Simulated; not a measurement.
Input

```yaml
crystal:
  lattice:
    - [3.1325008903, 0.0, 0.0]
    - [-1.5662504451, 2.7128253484, 0.0]
    - [0.0, 0.0, 5.0848940941]
  atoms:
    - { symbol: Mg, position: [0.3333333333, 0.6666666667, 0.25] }
    - { symbol: Mg, position: [0.6666666667, 0.3333333333, 0.75] }
hamiltonian:
  xc: lda
  pseudopotentials:
    kind: paw
    paw:
      Mg: "pseudopotentials/Mg.paw"
basis:
  ecutwfc: 420
  fft_grid_basis: typed
kpoints:
  mp_grid: { grid: [12, 12, 6], shift: [0, 0, 0] }
magnetization:
  spin_polarized: false
scf:
  occupations: { method: methfessel_paxton, width: 0.3 }
  lower_state_search: "off"
output:
  stress: true
```

and its output:

```
Warning: the record states the generating functional pbe (its physics header spells it `PBE`), which answers neither for hamiltonian.xc's functional nor for the lda family's — results may be inconsistent (PPs are generated against a specific XC)
Engine: dft, aarch64-unknown-linux-gnu
Pseudopotentials: kind: paw
Pseudopotential: Mg, paw, valence charge 10, recommended cutoff 420 eV (normal) 
Functional definition: SPW92
  exchange = slater_x
  correlation = pw_c
Crystal: 2 atoms, lattice volume = 43.211 Å³
Basis set: ecut = 420 eV, 833 PW (Γ)
Bands: 14, of which v1, the nominal top of the filled ones, is band 10 counted from 1 (9 counted from 0)
Symmetry: 24 space group operations
Space group: P63/mmc (ITA 194), of the structure as read, at distance tolerance 3.5e-5 Å
k-points: 76 of 864
Non-local potential: Mg, projectors of the file, l = 0: 3, l = 1: 2, l = 2: 1
PAW form: soft (Blöchl's): semilocal exchange-correlation on the pseudo side does not see the compensation charge
PAW frozen core: Mg, regenerated for the run's functional, and the local potential with it (the file was generated under x = pbe(κ = 0.804, μ = 0.2195149727645171), c = pbe(β = 0.06672455060314922))
PAW one-centre angular grid: Mg, 110 points (default); XC on 64 Gauss nodes
Initial density: superposition of atomic densities (neutral atoms: chi_scale 0, normalization atom), corrected by the library's trained network
Initial wavefunctions: pseudopotential atomic-orbital guess
Functional: x = slater, c = lda
SCF iter   1: F=—  HF=-3803.218169 eV  |F-HF|=—  |Δ(HF+E_count)|=         —  Δρ=6.48e-3  dr2=6.33e-3  ethr=1.77e-3  ⟨swp⟩=5.0  Hψ=4970  notcnv=0
SCF iter   2: F=—  HF=-3803.210579 eV  |F-HF|=—  |Δ(HF+E_count)|=   7.59e-3  S|Δr|=    0.00e0  Δρ=1.88e-3  dr2=7.42e-4  ethr=3.16e-5  ⟨swp⟩=2.0  Hψ=2392  notcnv=0
SCF iter   3: F=—  HF=-3803.210176 eV  |F-HF|=—  |Δ(HF+E_count)|=   4.03e-4  S|Δr|=    0.00e0  Δρ=2.67e-4  dr2=3.39e-5  ethr=3.71e-6  ⟨swp⟩=2.0  Hψ=1672  notcnv=0
SCF iter   4: F=—  HF=-3803.210174 eV  |F-HF|=—  |Δ(HF+E_count)|=   1.32e-6  S|Δr|=    0.00e0  Δρ=2.18e-5  dr2=9.31e-8  ethr=5.00e-10  ⟨swp⟩=4.0  Hψ=4161  notcnv=0
SCF iter   5: F=-3803.210174 eV  HF=-3803.210174 eV  |F-HF|=4.32e-11  |Δ(HF+E_count)|=   3.58e-8  S|Δr|=    0.00e0  Δρ=1.19e-6  dr2=2.57e-10  ethr=4.65e-10  ⟨swp⟩=2.0  Hψ=3962  notcnv=0
SCF 1 converged in 5 iterations: F = -3803.210174 eV  dr2 = 2.57e-10
SCF converged after 5 iterations
Stability not checked: this state was not tested for a lower state beside it, because cold or Methfessel-Paxton smearing, or corrected tetrahedra, fill the levels in a way that the test cannot read (fill_not_monotonic; see scf.lower_state_search)
Free energy (F): -3803.210174 eV
Harris-Foulkes:  -3803.210174 eV  (|F-HF|=4.32e-11)
Internal energy: -3803.209057 eV  (E = F + TS)
E sigma→0 (E₀):  -3803.209895 eV
Entropy (-TS):   -0.001117 eV (-0.559 meV/atom)
Fermi energy:    5.931506 eV
--- Per-component energies (eV) ---
  E_band       = -705.177553
  E_kinetic    = 151.159158
  E_local      = -3192.365607  (includes V_loc(G=0)·N_el)
  E_nonlocal   = 193.243547
  E_hartree    = 1137.029305
  E_xc         = -56.842083
  E_vxc        = -73.897734  (∫ρ·V_xc dr)
  E_paw        = -542.541560  (= ΣΔE_a)
  E_vpaw       = -57.374936  (= ΣTr[D̂ρ^β])
  E_aug_tail   = 0.000000  (compensation charges beyond the density's cutoff)
  E_ewald      = -1493.192777
  E_core_change = 0.300959  (= ΣΔE_core)
  E_smearing   = -0.001117  (= −TS)
  E_closure    = 0.000000  (closes the sum)
  Σ components = -3803.210174   (vs F -3803.210174, Δ=0.00e0)
--- Stress (GPa, compression-positive) ---
        0.244605      -0.000000       0.000000
       -0.000000       0.244605       0.000000
        0.000000       0.000000      -0.454236
  P = ⅓ Tr σ = 0.0117 GPa (0.117 kbar)
```

Launched by

```sh
dft run input.yaml --threads 2 --pin off --max-ram 5120MiB --backend cpu --events-out ev --progress --plain --runs-dir out
```

On 2 threads of Arm Neoverse V1 (shared host) this took about 1.2 s of wall time and 2.1 s of CPU time, with 0.29 GiB at the peak.
